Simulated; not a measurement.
A free-standing 1T monolayer of SnSe2: a single-point calculation (LDA). The geometry is the r2SCAN minimum.

Input (YAML):
```yaml
crystal:
  lattice:
    - [3.8351933202, 0.0, 0.0]
    - [-1.9175966601, 3.3213748437, 0.0]
    - [0.0, 0.0, 30.0650267632]
  atoms:
    - { symbol: Sn, position: [0.0, 0.0, 0.2993511388] }
    - { symbol: Se, position: [0.3333333333, 0.6666666667, 0.3516920135] }
    - { symbol: Se, position: [0.6666666667, 0.3333333333, 0.2470102641] }
  periodic: [true, true, false]
kpoints:
  mp_grid: { grid: [12, 12, 1] }
  band_path:
    path:
      - [0.0, 0.0, 0.0]
      - [0.5, 0.0, 0.0]
      - [0.3333333333, 0.3333333333, 0.0]
      - [0.0, 0.130208, 0.0]
      - [0.0, 0.5, 0.0]
    npoints: 1
hamiltonian:
  xc: lda
scf:
  occupations: { method: fixed }
  n_extra_bands: 4
output:
  forces: true
  stress: true
  eigenvalues: true
```

Command: `dft run input.yaml --threads 2 --pin off --max-ram 29491MiB --backend cpu --events-out ev --progress --plain --runs-dir out`. It took 7.2 s on 2 threads of AMD EPYC 7R13 Processor (Zen 3), with other jobs on the host, load about 1.5 per core; peak host memory 0.74 GiB.

What the program printed (shortened):
```
scf.n_extra_bands = 4 over 23 filled bands (N_el = 46.0): the run solves 27 bands
Pseudopotential: Sn, paw, valence charge 14, recommended cutoff 420 eV (normal)
Pseudopotential: Se, paw, valence charge 16, recommended cutoff 420 eV (normal)
Functional definition: SPW92
Crystal: 3 atoms, lattice volume = 382.972 Å³
Basis set: ecut = 420 eV, 7493 PW (Γ)
Symmetry: 12 space group operations
Space group: P-3m1 (ITA 164)
k-points: 19 of 144
NSCF: frozen V_eff on 5 k-points
SCF converged after 7 iterations
Free energy (F): -16646.843079 eV
Fermi energy:    -6.257465 eV
--- Per-component energies (eV) ---
  E_band       = -1514.100492
  E_kinetic    = 426.405679
  E_local      = -94591.957168
  E_nonlocal   = -1205.016104
  E_hartree    = 47042.670792
  E_xc         = -584.321423
  E_vxc        = -293.586711
  E_paw        = -7653.329689
  E_vpaw       = 64.696332
  E_ewald      = 39913.846454
  E_core_change = 4.859623
--- Forces (eV/Å), atoms counted from 1 ---
  atom   1  Sn      0.00000      0.00000      0.00000
  atom   2  Se      0.00000      0.00000    -0.16580
  atom   3  Se      0.00000      0.00000      0.16580
--- 2D stress c σ (N/m, compression-positive) ---
       -1.623320       0.000000       0.000000
        0.000000      -1.623320       0.000000
        0.000000       0.000000       0.000000
  P = ½ c Tr σ = -1.6233 N/m
```

Levels at the listed points, from bands.tsv (eV from the Fermi energy, bands near the gap, counted from 0):
```tsv
# k_distance	band_18	band_19	band_20	band_21	band_22	band_23	band_24	band_25	band_26
# fermi_ev = -6.257465
# [0, 0, 0] at k_distance = 0.000000
# [0.5, 0, 0] at k_distance = 0.945871
# [0.3333333333, 0.3333333333, 0] at k_distance = 1.491970
# [0, 0.130208, 0] at k_distance = 2.379436
# [0, 0.5, 0] at k_distance = 3.078987
# levels_relative_to = fermi_ev
0.000	-1.065	-0.497	-0.497	-0.078	-0.078	1.462	2.921	4.528	4.528
0.946	-4.404	-2.273	-2.262	-0.668	-0.316	0.718	3.997	5.422	5.643
1.492	-3.662	-3.662	-3.277	-0.803	-0.803	1.816	5.280	5.280	6.587
2.379	-1.745	-1.009	-0.973	-0.850	0.011	2.139	3.639	4.515	4.903
3.079	-4.404	-2.273	-2.262	-0.668	-0.316	0.718	3.997	5.422	5.643
```
In order the rows are Γ, M, K, Γ–M (0.26), M.

LDA gives an indirect gap of 0.71 eV, from Γ–M (0.26 of the way from Γ) to M; the least direct gap is 1.03 eV at M. With the atoms held, the mean in-plane stress is -1.62 N/m (compression positive). The largest force is 0.17 eV/Å.

The cell comes from a prototype generator: it can be a known phase or a hypothetical one. Spin polarisation is off.

No spin-orbit coupling is included; it can move band edges with weight on the heavy atoms by tenths of an eV.
